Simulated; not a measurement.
Computed with an electronic-structure code, DFT PBE, scalar-relativistic, plane waves, PAW. Settings: cutoff 420 eV, Γ-centred meshes spaced at most about 0.3 Å⁻¹ (2π included), Gaussian smearing. No spin polarisation.

Temperature and zero-point effects are left out.

Two relaxed structures of NaHF₂:

1.

```cif
data_structure
_symmetry_space_group_name_H-M 'C2/c'
_symmetry_Int_Tables_number 15
_cell_length_a 4.9806
_cell_length_b 6.3718
_cell_length_c 6.1930
_cell_angle_alpha 90.000
_cell_angle_beta 96.795
_cell_angle_gamma 90.000
_cell_volume 195.16
loop_
_atom_site_label
_atom_site_type_symbol
_atom_site_symmetry_multiplicity
_atom_site_Wyckoff_symbol
_atom_site_fract_x
_atom_site_fract_y
_atom_site_fract_z
_atom_site_occupancy
Na1 Na 4 e 0.50000 0.84193 0.25000 1
H1 H 4 a 0.00000 0.00000 0.00000 1
F1 F 8 f 0.79239 0.03088 0.05584 1
```

2.

```cif
data_structure
_symmetry_space_group_name_H-M 'Amm2'
_symmetry_Int_Tables_number 38
_cell_length_a 3.1954
_cell_length_b 5.1407
_cell_length_c 6.0054
_cell_angle_alpha 90.000
_cell_angle_beta 90.000
_cell_angle_gamma 90.000
_cell_volume 98.65
loop_
_atom_site_label
_atom_site_type_symbol
_atom_site_symmetry_multiplicity
_atom_site_Wyckoff_symbol
_atom_site_fract_x
_atom_site_fract_y
_atom_site_fract_z
_atom_site_occupancy
Na1 Na 2 a 0.00000 0.50000 0.57191 1
H1 H 2 b 0.50000 0.50000 0.20357 1
F1 F 4 e 0.50000 0.27846 0.22026 1
```

Question: Which is lower in energy, and by how much?

Answer: Cell 1 is lower, by 36 meV/atom. Cell 1 has space group C2/c (No. 15), 12.2 Å³/atom and a gap of 6.56 eV on its mesh; cell 2 has space group Amm2 (No. 38), 12.3 Å³/atom and a gap of 6.22 eV. Counting F or H atoms around Na (for each partner element, those within 1.25 times its shortest distance or 1.15 times the sum of covalent radii, where it is the nearest in units of that sum or under 1.3; a plus sign parts groups by distance over the sum of covalent radii), cell 1 has Na 6 and cell 2 has Na 4+4. In cell 1, around Na lie 6 F at 2.33–2.48 Å and 2 H at 2.67 Å; H is surrounded by 2 F at 1.15 Å and 2 Na at 2.67 Å; around F lie 1 H at 1.15 Å, 1 F at 2.29 Å and 3 Na at 2.33–2.48 Å. In cell 2, around Na lie 4 F at 2.32 Å, 2 H at 2.73 Å and 4 F at 2.88 Å; H has 2 F at 1.14 Å; F is surrounded by 1 H at 1.14 Å, 1 F at 2.28 Å and 2 Na at 2.32 Å. Origin: cell 1, invented, then shaken at random and relaxed again; cell 2, invented. The lowest form computed isn't among them: it has space group R-3m (No. 166), 12.5 Å³/atom, is reached from a cell as deposited in COD and lies 43 meV/atom below the best shown.

Kohn–Sham gaps at this level usually fall short of measured ones. With hydrogen, zero-point motion can shift such differences by 10 meV/atom or more. Cells relaxed within their symmetry can be saddle points. Some types were kept out of the candidates beforehand, so the set may lack a known form.
